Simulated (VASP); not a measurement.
# Sn: surface energy

Sn, slab, 6 atoms in the cell. R2SCAN; PAW potentials Sn_d (PBE set).

Crystal: Sn, Fd-3m; Vacuum (Å): 12; k-point spacing in the plane (1/Å): 0.25; Face: (1 0 0); Atomic planes: 6; Free planes on each face: 1; Starting cell: bulk cell relaxed first with the same functional.

## Input

INCAR.step1:
```
ALGO = Normal
EDIFF = 1E-6
ENCUT = 310
ISMEAR = 1
KPAR = 4
LASPH = True
LCHARG = False
LMIXTAU = True
LREAL = False
LWAVE = False
METAGGA = R2SCAN
NELM = 120
PREC = Accurate
SIGMA = 0.1
```

INCAR.step3, as INCAR.step1 but for:
```
+ DIPOL = 0.5 0.5 0.5
+ EDIFFG = -0.02
+ IBRION = 2
+ IDIPOL = 3
+ ISIF = 2
+ LDIPOL = True
+ LVACPOTAV = True
+ LVHAR = True
+ NSW = 80
```

KPOINTS.step1:
```
Automatic mesh
0
Gamma
  6 6 16
  0 0 0
```

KPOINTS.step2:
```
Automatic mesh
0
Gamma
  6 6 1
  0 0 0
```

POSCAR.step1:
```
Sn
1.0
    4.6333728051      0.0000000000      0.0000000000
    0.0000000000      4.6333728051      0.0000000000
    2.3166864025      2.3166864025      3.2762893302
Sn
2
Direct
    0.2500000000      0.7500000000      0.5000000000
    0.0000000000      0.0000000000      0.0000000000
```

POSCAR.step2:
```
Sn
1.0
    4.6333728051      0.0000000000      0.0000000000
    0.0000000000      4.6333728051      0.0000000000
    0.0000000000      0.0000000000     20.1907233240
Sn
6
Direct
    0.3750000000      0.8750000000      0.2971661740
    0.3750000000      0.3750000000      0.3782997044
    0.8750000000      0.3750000000      0.4594332348
    0.8750000000      0.8750000000      0.5405667652
    0.3750000000      0.8750000000      0.6217002956
    0.3750000000      0.3750000000      0.7028338260
```

POSCAR.step3:
```
Sn
1.0
    4.6333728051      0.0000000000      0.0000000000
    0.0000000000      4.6333728051      0.0000000000
    0.0000000000      0.0000000000     20.1907233240
Sn
6
Selective dynamics
Direct
    0.3750000000      0.8750000000      0.2971661740  T T T
    0.3750000000      0.3750000000      0.3782997044  F F F
    0.8750000000      0.3750000000      0.4594332348  F F F
    0.8750000000      0.8750000000      0.5405667652  F F F
    0.3750000000      0.8750000000      0.6217002956  F F F
    0.3750000000      0.3750000000      0.7028338260  T T T
```

Commands (each step's output is kept before the next begins):
```
cat potpaw_PBE.64/Sn_d/POTCAR > POTCAR
cp INCAR.step1 INCAR
cp KPOINTS.step1 KPOINTS
cp POSCAR.step1 POSCAR
mpirun -np 4 vasp_std > vasp.out
rm WAVECAR CHG
cp KPOINTS.step2 KPOINTS
cp POSCAR.step2 POSCAR
mpirun -np 4 vasp_std > vasp.out
rm WAVECAR CHG
cp INCAR.step3 INCAR
cp POSCAR.step3 POSCAR
mpirun -np 4 vasp_std > vasp.out
```

## Result

- Surface energy (J/m²): 1.05
- Surface energy, atoms not relaxed (J/m²): 1.06
- Work function, upper and lower face (eV): 4.72, 4.72

Work function: 4.72 eV on both faces.

Spacings from the top against the bulk: +2.5 %, +0.0 %, -0.0 %.

VASP 6.6.1 took 2015 s on 4 cores (Intel Xeon Platinum 8488C (Sapphire Rapids)), a shared host.
